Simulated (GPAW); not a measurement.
# CoO (Pm-3m) in GPAW: notebook

One crystal, CoO, is run at these levels: LDA+U, PBE+U, LDA; tasks: single point.

All numbers are computed with GPAW 26.7.0; they aren't measurements. Logs are shortened: lines on timing, memory, paths and dates and some standing lists are left out, and cuts for length are marked. The log counts tension as positive stress, the text compression.

### 1 The structure

The structure is cubic, space group Pm-3m (No. 221). Conventional cell: a = 2.571 Å, b = 2.571 Å, c = 2.571 Å, α = 90.00°, β = 90.00°, γ = 90.00°. Co (site symmetry m-3m) has 8 O at 2.23 Å as nearest neighbours. O (site symmetry m-3m) has 8 Co at 2.23 Å as nearest neighbours.

Measurements of this composition are mostly on another form, of space group No. 225.

### 2 Single point, LDA+U

run.py

```python
from ase.dft.bandgap import bandgap
from ase.io import read, write
from ase.units import GPa
from gpaw import GPAW, PW

atoms = read('CoO.xyz')

calc = GPAW(mode=PW(800),
            xc='LDA',
            kpts={'size': (7, 7, 7), 'gamma': True},
            occupations={'name': 'methfessel-paxton', 'order': 0, 'width': 0.05},
            setups={'Co': ':d,4.0'},
            nbands=17,
            convergence={'density': 1e-05, 'energy': 1e-05},
            maxiter=150,
            txt='gpaw.txt')
atoms.calc = calc
energy = atoms.get_potential_energy()
forces = atoms.get_forces()
stress = atoms.get_stress()
calc.write('gs.gpw')
write('result.traj', atoms)
print(f'Energy: {energy:.6f} eV')
print('Forces (eV/A):')
print(forces.round(4))
print('Stress (GPa):', (stress / GPa).round(3))
print('Fermi level:', round(calc.get_fermi_level(), 4), 'eV')
print(f'Gap: {bandgap(calc)[0]:.4f} eV, direct: {bandgap(calc, direct=True)[0]:.4f} eV')
```

CoO.xyz

```xyz
2
Lattice="2.5705263100 0.0000000000 0.0000000000 0.0000000000 2.5705263100 0.0000000000 0.0000000000 0.0000000000 2.5705263100" Properties=species:S:1:pos:R:3 pbc="T T T"
Co     0.0000000000      0.0000000000      0.0000000000
O      1.2852631550      1.2852631550      1.2852631550
```

Potentials or basis: the program's PAW data sets (release 1.2.1) made for this functional, pw.

Run with:

```sh
$ OMP_NUM_THREADS=1 python run.py
```

gpaw.txt:

```text
__  _  _
 | _ |_)|_||  |
 |__||  | ||/\| - 26.7.0

Input parameters:
  mode=PW(ecut=800.0),
  convergence={'density': 1e-05, 'energy': 1e-05},
  kpts=MonkhorstPack(size=(7, 7, 7), gamma=True),
  maxiter=150,
  nbands=17,
  occupations=Occupations(name='methfessel-paxton', order=0, width=0.05),
  setups={'Co': ':d,4.0'},
  xc=XC(name='LDA')

Diagonalizing LCAO Hamiltonian
Converting LCAO to pw mode
   .-----.
  /|     |
 * |     |
 | .-O---.
 |/     /
 Co----*

Atoms  # Å, Bohr magnetons
|   | symbol |        x |        y |        z |    initial magnetic moments |
|---|--------|----------|----------|----------|-----------------------------|
| 0 |     Co | 0.000000 | 0.000000 | 0.000000 | ( 0.0000,  0.0000,  0.0000) |
| 1 |      O | 1.285263 | 1.285263 | 1.285263 | ( 0.0000,  0.0000,  0.0000) |

Unit cell  # Å
| periodic |        x |        y |        z |  lengths |    angles |
|----------|----------|----------|----------|----------|-----------|
|      yes | 2.570526 | 0.000000 | 0.000000 | 2.570526 | 90.000000 |
|      yes | 0.000000 | 2.570526 | 0.000000 | 2.570526 | 90.000000 |
|      yes | 0.000000 | 0.000000 | 2.570526 | 2.570526 | 90.000000 |

Number of symmetries: 48
Symmetry operations  # r_c * U_cc + t_c -> r_c
|    | kind |            matrix            |
|----|------|------------------------------|
|  0 |  E   |  1, 0, 0,  0, 1, 0,  0, 0, 1 |
|  1 |  σ   |  1, 0, 0,  0, 1, 0,  0, 0,-1 |
|  2 |  σ   |  1, 0, 0,  0, 0, 1,  0, 1, 0 |
|  3 |  C4  |  1, 0, 0,  0, 0, 1,  0,-1, 0 |
|  4 |  C4  |  1, 0, 0,  0, 0,-1,  0, 1, 0 |
|  5 |  σ   |  1, 0, 0,  0, 0,-1,  0,-1, 0 |
|  6 |  σ   |  1, 0, 0,  0,-1, 0,  0, 0, 1 |
|  7 |  C2  |  1, 0, 0,  0,-1, 0,  0, 0,-1 |
|  8 |  σ   |  0, 1, 0,  1, 0, 0,  0, 0, 1 |
|  9 |  C2  |  0, 1, 0,  1, 0, 0,  0, 0,-1 |
| 10 |  C3  |  0, 1, 0,  0, 0, 1,  1, 0, 0 |
| 11 |  S6  |  0, 1, 0,  0, 0, 1, -1, 0, 0 |
| 12 |  S6  |  0, 1, 0,  0, 0,-1,  1, 0, 0 |
| 13 |  C3  |  0, 1, 0,  0, 0,-1, -1, 0, 0 |
| 14 |  C4  |  0, 1, 0, -1, 0, 0,  0, 0, 1 |
| 15 |  S4  |  0, 1, 0, -1, 0, 0,  0, 0,-1 |
| 16 |  C3  |  0, 0, 1,  1, 0, 0,  0, 1, 0 |
| 17 |  S6  |  0, 0, 1,  1, 0, 0,  0,-1, 0 |
| 18 |  σ   |  0, 0, 1,  0, 1, 0,  1, 0, 0 |
| 19 |  C4  |  0, 0, 1,  0, 1, 0, -1, 0, 0 |
| 20 |  C2  |  0, 0, 1,  0,-1, 0,  1, 0, 0 |
| 21 |  S4  |  0, 0, 1,  0,-1, 0, -1, 0, 0 |
| 22 |  S6  |  0, 0, 1, -1, 0, 0,  0, 1, 0 |
| 23 |  C3  |  0, 0, 1, -1, 0, 0,  0,-1, 0 |
| 24 |  S6  |  0, 0,-1,  1, 0, 0,  0, 1, 0 |
| 25 |  C3  |  0, 0,-1,  1, 0, 0,  0,-1, 0 |
| 26 |  C4  |  0, 0,-1,  0, 1, 0,  1, 0, 0 |
| 27 |  σ   |  0, 0,-1,  0, 1, 0, -1, 0, 0 |
| 28 |  S4  |  0, 0,-1,  0,-1, 0,  1, 0, 0 |
| 29 |  C2  |  0, 0,-1,  0,-1, 0, -1, 0, 0 |
| 30 |  C3  |  0, 0,-1, -1, 0, 0,  0, 1, 0 |
| 31 |  S6  |  0, 0,-1, -1, 0, 0,  0,-1, 0 |
| 32 |  C4  |  0,-1, 0,  1, 0, 0,  0, 0, 1 |
| 33 |  S4  |  0,-1, 0,  1, 0, 0,  0, 0,-1 |
| 34 |  S6  |  0,-1, 0,  0, 0, 1,  1, 0, 0 |
| 35 |  C3  |  0,-1, 0,  0, 0, 1, -1, 0, 0 |
| 36 |  C3  |  0,-1, 0,  0, 0,-1,  1, 0, 0 |
| 37 |  S6  |  0,-1, 0,  0, 0,-1, -1, 0, 0 |
| 38 |  σ   |  0,-1, 0, -1, 0, 0,  0, 0, 1 |
| 39 |  C2  |  0,-1, 0, -1, 0, 0,  0, 0,-1 |
| 40 |  σ   | -1, 0, 0,  0, 1, 0,  0, 0, 1 |
| 41 |  C2  | -1, 0, 0,  0, 1, 0,  0, 0,-1 |
| 42 |  C2  | -1, 0, 0,  0, 0, 1,  0, 1, 0 |
| 43 |  S4  | -1, 0, 0,  0, 0, 1,  0,-1, 0 |
| 44 |  S4  | -1, 0, 0,  0, 0,-1,  0, 1, 0 |
| 45 |  C2  | -1, 0, 0,  0, 0,-1,  0,-1, 0 |
| 46 |  C2  | -1, 0, 0,  0,-1, 0,  0, 0, 1 |
| 47 |  i   | -1, 0, 0,  0,-1, 0,  0, 0,-1 |

[... 67 lines left out ...]
    |   4p |  0.000 |      -1.387 |    1.058 |
    |   3d |  7.000 |      -8.461 |    1.005 |
    |    s |        |      21.539 |    1.005 |
    |    p |        |      25.825 |    1.058 |
    |    d |        |      18.750 |    1.005 |

    Using partial waves for Co as LCAO basis

  O:
    name:    Oxygen
    Z:       8.0
    valence: 6
    core:    2
    charge:  0.0  # [|e|]
    compensation charges:
      type: gauss
      rc: 0.21  # [Å]
      lmax: 2
    cutoffs:
      filter: 1.17  # [Å]
      core: 0.83  # [Å]
    projectors
    | kind |    occ | energy [eV] | rcut [Å] |
    |------|--------|-------------|----------|
    |   2s |  2.000 |     -23.752 |    0.688 |
    |   2p |  4.000 |      -9.195 |    0.598 |
    |    s |        |       3.459 |    0.688 |
    |    p |        |      18.016 |    0.598 |
    |    d |        |       0.000 |    0.619 |

    Using partial waves for O as LCAO basis

Reference energy: -39866.174772  # eV

eigensolver:
  PPCG
  Converge bands: occupied
  niter=2

density mixing:
  MSR1-Mixer
  Pratt-step length: 0.05
  Maximum mixing coefficient: 0.75
  Old densities: 10
  SVD Regularization: 0.005
  Good broyden scale: 1.0
  Trust region scale: 1.0
  Backstep threshold: 4.0
  History deletion threshold: 6.0
  Fourier metric: weight=20.0, sigma=0.015

occupation numbers:
  Methfessel-Paxton:
    width: 0.0500  # eV
    order: 0

poisson solver:
  ecut: 6400.0  # eV

xc functional:
  name: None

convergence criteria:
- Maximum integral of absolute [dens]ity change: 1e-05 electrons / valence electron
- Maximum [total energy] change in last 3 cyles: 1e-05 eV / valence electron
- Maximum integral of absolute [eigenst]ate change: 4e-08 eV^2 / valence electron
maximum number of iterations: 150

SCF iterations
|iter     | |      energy | eigst |  dens |
|---------|-|-------------|-------|-------|
|iter:   1| |  -11.690647 | +0.09 |       |
|iter:   2| |  -11.656152 | -2.21 | -1.25 |
|iter:   3| |  -11.632469 | -2.29 | -1.29 |
|iter:   4| |  -11.612429 | -2.80 | -1.54 |
|iter:   5| |  -11.651090 | -4.37 | -1.96 |
|iter:   6| |  -11.800250 | -3.01 | -1.99 |
|iter:   7| |  -11.816272 | -3.91 | -2.15 |
|iter:   8| |  -11.816496 | -4.45 | -2.38 |
|iter:   9| |  -11.816416 | -5.98 | -3.02 |
|iter:  10| |  -11.816426c| -5.91 | -3.31 |
|iter:  11| |  -11.816438c| -7.49c| -4.19 |
|iter:  12| |  -11.816438c| -8.32c| -4.98 |
|iter:  13| |  -11.816438c| -7.83c| -5.20c|

Converged in 13 steps
Energy contributions relative to reference atoms: (reference = -39866.174772)

Energy contributions:
  Kinetic:          29.359595
  Coulomb:         -25.365679
  Zero:              0.078633
  External:          0.000000
  Xc:              -15.887781
  Entropy:          -0.002412
  Spinorbit:         0.000000
  ----------------------------
  Free energy:     -11.817644
  Extrapolated:    -11.816438

dipole moment: (-6.831240, -6.831240, -6.831240)  # |e|*Ang

Fermi level: 9.594
Eigenvalues  # (at kpt = [0.000, 0.000, 0.000])
| band index |      eig [eV] | occ [0-2] |
|------------|---------------|-----------|
|          0 |       -10.987 |     2.000 |
|          1 |         5.741 |     2.000 |
|          2 |         5.741 |     2.000 |
|          3 |         6.545 |     2.000 |
|          4 |         6.545 |     2.000 |
|          5 |         6.545 |     2.000 |
[... 9 lines left out ...]
|         15 |        39.743 |     0.000 |
|         16 |        39.743 |     0.000 |

No gap
No difference between direct/indirect transitions

Forces  # eV/Ang
|        x |        y |        z |
|----------|----------|----------|
|  0.00000 |  0.00000 |  0.00000 |  # Co   0
| -0.00000 | -0.00000 | -0.00000 |  # O    1

Stress tensor  # eV/Ang^3
|        x |        y |        z |
|----------|----------|----------|
| 0.133366 | 0.000000 | 0.000000 |
| 0.000000 | 0.133366 | 0.000000 |
| 0.000000 | 0.000000 | 0.133366 |

# Writing to gs.gpw (mode='')
```

Wall time 7.8 s (1 thread of Arm Neoverse V2, shared host); peak memory 0.14 GiB.

Results:

| Property | Result |
| --- | --- |
| Free energy | -11.8176 eV |
| Pressure | -21.4 GPa |
| Band gap on the k mesh | none (metal or under the smearing width) |

Caveat: an odd number of electrons without spin polarisation forces a metal; a magnetic or distorted state may lie lower; the run has no spin polarisation; U without spin polarisation on a metal has little footing. Spin polarisation is off, so any magnetic state and its effect on volume and gap are missing.

### 3 Single point, PBE+U

Changes to run.py since step 2:

```diff
@@ -2,12 +2,13 @@
 from ase.io import read, write
-from ase.units import GPa
+from ase.units import Bohr, GPa
 from gpaw import GPAW, PW
+from gpaw.elf import elf_from_dft_calculation
 
-atoms = read('CoO.xyz')
+atoms = read('POSCAR')
 
 calc = GPAW(mode=PW(800),
-            xc='LDA',
+            xc='PBE',
             kpts={'size': (7, 7, 7), 'gamma': True},
             occupations={'name': 'methfessel-paxton', 'order': 0, 'width': 0.05},
-            setups={'Co': ':d,4.0'},
+            setups={'Co': ':d,7.0'},
             nbands=17,
@@ -28 +29,6 @@
 print(f'Gap: {bandgap(calc)[0]:.4f} eV, direct: {bandgap(calc, direct=True)[0]:.4f} eV')
+
+# fields on the real-space grid
+write('density.cube', atoms, data=calc.get_pseudo_density() * Bohr**3)
+write('potential.cube', atoms, data=calc.get_electrostatic_potential())
+write('elf.cube', atoms, data=elf_from_dft_calculation(calc).data)
```

POSCAR

```
CoO
1.0
    2.5705263100      0.0000000000      0.0000000000
    0.0000000000      2.5705263100      0.0000000000
    0.0000000000      0.0000000000      2.5705263100
Co O
1 1
Direct
    0.0000000000      0.0000000000      0.0000000000
    0.5000000000      0.5000000000      0.5000000000
```

Potentials or basis: GPAW PAW data sets (gpaw-data 1.2.1), pw.

Run with:

```sh
$ OMP_NUM_THREADS=1 python run.py
```

It took 7.9 s on 1 thread of Arm Neoverse V2, shared host; peak memory 0.14 GiB.

It converged, with:

* Free energy: -7.4842 eV
* Pressure: -1.1 GPa
* Band gap on the k mesh: none (metal or under the smearing width)

Levels at points of the mesh, in eV from the Fermi level:
| k point | band 4 | band 5 | band 6 | band 7 | band 8 | band 9 | band 10 | band 11 |
| --- | --- | --- | --- | --- | --- | --- | --- | --- |
| (0.00, 0.00, 0.00) | -3.18 | -3.18 | -3.18 | -0.08 | -0.08 | -0.08 | 1.54 | 15.63 |

Caveat: an odd number of electrons without spin polarisation forces a metal; a magnetic or distorted state may lie lower; the run has no spin polarisation; U without spin polarisation on a metal has little footing. Spin polarisation is off, so any magnetic state and its effect on volume and gap are missing.

### 4 Single point, LDA, collinear spin, random start

run.py

```python
from ase import Atoms
from ase.dft.bandgap import bandgap
from ase.io import write
from ase.units import GPa
from gpaw import GPAW, PW

atoms = Atoms(['Co', 'O'],
              cell=[[2.57052631, 0.0, 0.0],
                    [0.0, 2.57052631, 0.0],
                    [0.0, 0.0, 2.57052631]],
              scaled_positions=[[0.0, 0.0, 0.0],
                                [0.5, 0.5, 0.5]],
              pbc=True)
atoms.set_initial_magnetic_moments([0.49, 0.0])

calc = GPAW(mode=PW(800),
            xc='LDA',
            kpts={'size': (7, 7, 7), 'gamma': True},
            occupations={'name': 'methfessel-paxton', 'order': 0, 'width': 0.05},
            nbands=17,
            convergence={'density': 1e-05, 'energy': 1e-05},
            maxiter=150,
            txt='gpaw.txt')
atoms.calc = calc
energy = atoms.get_potential_energy()
forces = atoms.get_forces()
stress = atoms.get_stress()
calc.write('gs.gpw')
write('result.traj', atoms)
print(f'Energy: {energy:.6f} eV')
print('Forces (eV/A):')
print(forces.round(4))
print('Stress (GPa):', (stress / GPa).round(3))
print('Moments:', calc.get_magnetic_moments().round(3))
print('Fermi level:', round(calc.get_fermi_level(), 4), 'eV')
print(f'Gap: {bandgap(calc)[0]:.4f} eV, direct: {bandgap(calc, direct=True)[0]:.4f} eV')
```

Potentials or basis: the program's PAW data sets (release 1.2.1) made for this functional, pw.

Run with:

```sh
$ OMP_NUM_THREADS=1 python run.py
```

It took 20 s on 1 thread of Arm Neoverse V2, shared host; peak memory 0.14 GiB.

Results (log left out):

```
Free energy            : -15.7187 eV
Pressure               : -7.4 GPa
Band gap on the k mesh : none (metal or under the smearing width)
Net moment             : 3.00 μB per cell
Site moments           : Co +2.45; O +0.36 μB
```

Levels at points of the mesh, in eV from the Fermi level:
Spin up:
```csv
k point,band 6,band 7,band 8,band 9,band 10,band 11,band 12,band 13
"(0.00, 0.00, 0.00)",-3.00,-2.21,-2.21,-2.21,1.04,15.63,15.63,20.51
```
Spin down:
```
           k point  band 4  band 5  band 6  band 7  band 8  band 9
(0.00, 0.00, 0.00)   -2.15   -2.15   -2.15    0.46    0.46    0.46
```

Caveat: a cell with one magnetic atom can't hold antiferromagnetic order, which such compounds often take; semilocal functionals often make such compounds metallic where correlation or magnetic order opens a gap, which also shifts bond lengths. With open d or f shells a metallic result of LDA can be an artefact of self-interaction; +U or a hybrid may open a gap.

### 5 Single point, LDA, collinear spin, ferromagnetic start

Changes to run.py since step 4:

```diff
@@ -3,4 +3,5 @@
 from ase.io import write
-from ase.units import GPa
+from ase.units import Bohr, GPa
 from gpaw import GPAW, PW
+from gpaw.elf import elf_from_dft_calculation
 
@@ -13,3 +14,3 @@
               pbc=True)
-atoms.set_initial_magnetic_moments([0.49, 0.0])
+atoms.set_initial_magnetic_moments([2.0, 0.0])
 
@@ -36 +37,7 @@
 print(f'Gap: {bandgap(calc)[0]:.4f} eV, direct: {bandgap(calc, direct=True)[0]:.4f} eV')
+
+# fields on the real-space grid
+write('density.cube', atoms, data=calc.get_pseudo_density() * Bohr**3)
+write('potential.cube', atoms, data=calc.get_electrostatic_potential())
+write('spin.cube', atoms, data=(calc.get_pseudo_density(spin=0) - calc.get_pseudo_density(spin=1)) * Bohr**3)
+write('elf.cube', atoms, data=elf_from_dft_calculation(calc).data)
```

Run with:

```sh
$ OMP_NUM_THREADS=1 python run.py
```

It took 19 s on 1 thread of Arm Neoverse V2, shared host; peak memory 0.14 GiB.

It converged, with:

- Free energy: -15.7187 eV
- Pressure: -7.4 GPa
- Band gap on the k mesh: none (metal or under the smearing width)
- Net moment: 3.00 μB per cell
- Site moments: Co +2.45; O +0.36 μB

Levels at points of the mesh, in eV from the Fermi level:
Spin up:
```
           k point  band 5  band 6  band 7  band 8  band 9  band 10  band 11  band 12  band 13
(0.00, 0.00, 0.00)   -3.00   -3.00   -2.21   -2.21   -2.21     1.04    15.63    15.63    20.51
```
Spin down:
```tsv
k point	band 4	band 5	band 6	band 7	band 8	band 9
(0.00, 0.00, 0.00)	-2.15	-2.15	-2.15	0.46	0.46	0.46
```

Caveat: a cell with one magnetic atom can't hold antiferromagnetic order, which such compounds often take; semilocal functionals often make such compounds metallic where correlation or magnetic order opens a gap, which also shifts bond lengths.

### 6 Overview

| level | potentials or basis | spin | U | gap on the mesh (eV) | pressure (GPa) | moment (μB) |
| --- | --- | --- | --- | --- | --- | --- |
| LDA+U | the program's PAW data sets (release 1.2.1) made for this functional, pw | off | Co d U = 4 eV | none | -21.4 | - |
| PBE+U | GPAW PAW data sets (gpaw-data 1.2.1), pw | off | Co d U = 7 eV | none | -1.1 | - |
| LDA | the program's PAW data sets (release 1.2.1) made for this functional, pw | collinear, random start | - | none | -7.4 | 3.00 |
| LDA | the program's PAW data sets (release 1.2.1) made for this functional, pw | collinear, ferromagnetic start | - | none | -7.4 | 3.00 |

Alike in all rows: task single point; cell as given; k mesh 7 × 7 × 7; cutoff (eV) 800; smearing gaussian 0.05 eV.

Caveats: an odd number of electrons without spin polarisation forces a metal (some runs); a magnetic or distorted state may lie lower (some runs); U without spin polarisation on a metal has little footing (some runs); a cell with one magnetic atom can't hold antiferromagnetic order, which such compounds often take (some runs); semilocal functionals often make such compounds metallic where correlation or magnetic order opens a gap, which also shifts bond lengths (some runs).

Total energies depend on the potentials used, so only differences within one code and one set of settings carry meaning.
